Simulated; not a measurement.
**ThSb in the PtS-type structure**

Level of theory: DFT, PBEsol, scalar-relativistic, no spin polarisation; plane waves to 420 eV with PAW datasets, Γ-centred 8×8×4 mesh, 0.05 eV Gaussian smearing; PAW files: the program's generated set soft_2.

```
Th Sb
1.0
     4.26575    0.00000    0.00000
     0.00000    4.26575    0.00000
     0.00000    0.00000    8.77988
Th Sb
2 2
Direct
  0.00000 0.50000 0.00000
  0.50000 0.00000 0.50000
  0.00000 0.00000 0.25000
  0.00000 0.00000 0.75000
```

This is a trial structure; measured cells of the compound in the Crystallography Open Database are in space group Fm-3m (rock salt).

Cell and atoms are those of this level's equilibrium.

Path: Γ–X–M–Γ–Z–R–A–Z | X–R | M–A, with Γ = (0.000, 0.000, 0.000), X = (0.000, 0.500, 0.000), M = (0.500, 0.500, 0.000), Z = (0.000, 0.000, 0.500), R = (0.000, 0.500, 0.500), A = (0.500, 0.500, 0.500) in reciprocal vectors of the calculation's cell.

Bands as a text map, energy in eV from the Fermi level (dashes), each leg drawn with the same width:
```
  1.71 |**********************************************  *******************
  1.43 |*******************************************************************
  1.14 |*******************************************************************
  0.86 |***********************         *********   **    ************  *  
  0.57 |      ******     *     ***    ***  ***       ***  *********   **   
  0.29 |    **     **   **        *********   **    *   **           * **  
  0.00 |---**-----*******-*------**-----------*-****--*------------**----**
 -0.29 |   *     *  *  *   *   **      *  ** *                   **     ** 
 -0.57 |***** ***    **   *******     *******          *  **************   
 -0.86 |********  *      *  *************    **         *****              
 -1.14 |*****   ** **** *   ***  *****     *** *        **      *******    
 -1.43 |**   *** *  ****   *******        *   * *     **  *** **   *   **  
 -1.71 |  ******     * *   *   *************     ***** ************ **   **
 -2.00 |**      * ***   ******* *       **  *  ***    *               *  * 
 -2.29 |  **     **       **     *     *  *****      *         ****    **  
 -2.57 |   *********     **       *    *      *******     *****     ***  **
 -2.86 |     ****  *******         *  * *      *** **     **       *       
 -3.14 |            *   *           **        * ***  *****  **         ****
 -3.43 |     **   ******  *        *  ** *  ****              **** ****    
 -3.71 |    *  ***                *     ******            *********        
 -4.00 |   *               *     *                                         
 -4.29 |  *                 *  **                                          
 -4.57 |**                   **                                            
 -4.86 |                                                                   
 -5.14 |                                                                   
 -5.43 |                                                                   
 -5.71 |                                                                   
 -6.00 |                                                                   
        Γ      X      M      Γ      Z      R      A      ZX       RM      A
```

(1) By these bands, is it a metal or an insulator, and if it has a gap, where are the band edges on this path?

Answer:

(1) A metal: bands cross the Fermi level.

A formal count (Th⁴⁺, Sb³⁻) leaves 1 electron a formula unit beyond the anions' closed shells. It goes into the bands above the anion p states, which fits the metal found.

No spin–orbit coupling, a notable omission for heavy elements.

A run of the PBEsol single point behind this (4 atoms in its input) took 35 s on 4 threads of Arm Neoverse N1, with a peak memory of 0.85 GiB. Launch command: `dft run input.yaml --threads 4 --pin off --max-ram 4096MiB --backend cpu --events-out ev --progress --plain --runs-dir out`. The host was shared, and the program was a development build.
